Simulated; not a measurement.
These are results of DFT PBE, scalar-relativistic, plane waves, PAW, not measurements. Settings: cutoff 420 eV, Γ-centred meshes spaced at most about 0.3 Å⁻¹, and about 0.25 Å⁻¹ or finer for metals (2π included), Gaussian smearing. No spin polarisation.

All energies are static (0 K, no zero-point motion).

Question: Order these relaxed structures of Zn4SiN by energy, lowest first, with the energy over the lowest of them.
A.

```
CELL_PARAMETERS angstrom
4.20534 0.00000 0.00000
-2.10267 3.64193 0.00000
0.00000 0.00000 8.36668
ATOMIC_POSITIONS crystal
Zn 0.33333 0.66667 0.00000
Zn 0.66667 0.33333 0.00000
Zn 0.00000 0.00000 0.23191
Zn 0.00000 0.00000 0.76809
Si 0.00000 0.00000 0.50000
N 0.00000 0.00000 0.00000
```

B.

```
CELL_PARAMETERS angstrom
3.98687 0.00000 0.00000
0.00000 3.98687 0.00000
0.00000 0.00000 5.60854
ATOMIC_POSITIONS crystal
Zn 0.50000 0.00000 0.76808
Zn 0.00000 0.50000 0.23192
Zn 0.50000 0.00000 0.23192
Zn 0.00000 0.50000 0.76808
Si 0.50000 0.50000 0.50000
N 0.00000 0.00000 0.00000
```

C.

```
CELL_PARAMETERS angstrom
4.39878 0.00000 0.00000
-2.19939 3.80945 0.00000
0.00000 0.00000 5.17982
ATOMIC_POSITIONS crystal
Zn 0.33333 0.66667 0.75372
Zn 0.33333 0.66667 0.24628
Zn 0.66667 0.33333 0.75372
Zn 0.66667 0.33333 0.24628
Si 0.00000 0.00000 0.50000
N 0.00000 0.00000 0.00000
```

Answer: B (0 meV/atom), C (475 meV/atom), A (525 meV/atom). Forms: B P4/mmm; C P6/mmm; A P6/mmm. Counting Si or Zn atoms around N (for each partner element, those within 1.25 times its shortest distance or 1.15 times the sum of covalent radii, where it is the nearest in units of that sum or under 1.3; the shortest distance is added where it is long for a bond): B has N 8 from 2.4 Å; C has N 2 from 2.6 Å; A has N 2. All come from invented guesses. Even the lowest of the cells shown lies +0.37 eV/atom against the elements.

Cells relaxed within their symmetry can be saddle points. Some candidate types were left out of the draw beforehand, so a known form may be missing.
